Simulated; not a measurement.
# Sn3Ge: the cost of one run

Computed with an electronic-structure code (DFT PBE, scalar-relativistic, plane waves, PAW, unless a step's input says otherwise).

### 1 The starting structure

The structure is hexagonal, space group P6/mmm (No. 191). Conventional cell: a = 5.643 Å, b = 5.643 Å, c = 4.571 Å, α = 90.00°, β = 90.00°, γ = 120.00°. Sn (site symmetry -6m2) is surrounded by 6 Sn at 3.26 Å. Sn (site symmetry 6/mmm) is surrounded by 2 Ge at 2.29 Å. Ge (site symmetry 6/mmm) has 2 Sn at 2.29 Å as nearest neighbours.

Structure file:

```cif
data_structure
_symmetry_space_group_name_H-M 'P 1'
_symmetry_Int_Tables_number 1
_cell_length_a 5.6432
_cell_length_b 5.6432
_cell_length_c 4.5706
_cell_angle_alpha 90.000
_cell_angle_beta 90.000
_cell_angle_gamma 120.000
_cell_volume 126.05
loop_
_atom_site_label
_atom_site_type_symbol
_atom_site_fract_x
_atom_site_fract_y
_atom_site_fract_z
_atom_site_occupancy
Sn1 Sn 0.33333 0.66667 0.50000 1
Sn2 Sn 0.66667 0.33333 0.50000 1
Sn3 Sn 0.00000 0.00000 0.50000 1
Ge1 Ge 0.00000 0.00000 0.00000 1
```

The cell is invented: random cell by space group and Wyckoff sites (P6/mmm, No. 191). Its size is a rough estimate.

### 2 The guess as it stands, on a coarse mesh

input.yaml reads:

```yaml
crystal:
  lattice:
    - [5.64321206, 0.0, 0.0]
    - [-2.82160603, 4.887165, 0.0]
    - [0.0, 0.0, 4.57057733]
  atoms:
    - { symbol: Sn, position: [0.33333333, 0.66666667, 0.5] }
    - { symbol: Sn, position: [0.66666667, 0.33333333, 0.5] }
    - { symbol: Sn, position: [0.0, 0.0, 0.5] }
    - { symbol: Ge, position: [0.0, 0.0, 0.0] }
basis:
  ecutwfc: 420
kpoints:
  mp_grid: { grid: [6, 6, 4] }
hamiltonian:
  xc: pbe
scf:
  occupations: { method: gaussian, width: 0.1 }
  lower_state_search: "off"
output:
  forces: true
  stress: true
  eigenvalues: true
```

Command:

```
$ dft run input.yaml --threads 1 --pin off --max-ram 2560MiB --backend cpu --events-out ev --progress --plain --runs-dir out
```

**Question.** How long does this run take on 1 thread of Intel Xeon Platinum 8259CL at 2.50GHz (Skylake/Cascade Lake), shared host, and how much memory does it need?

About 5.4 s, with a peak of 0.44 GiB.
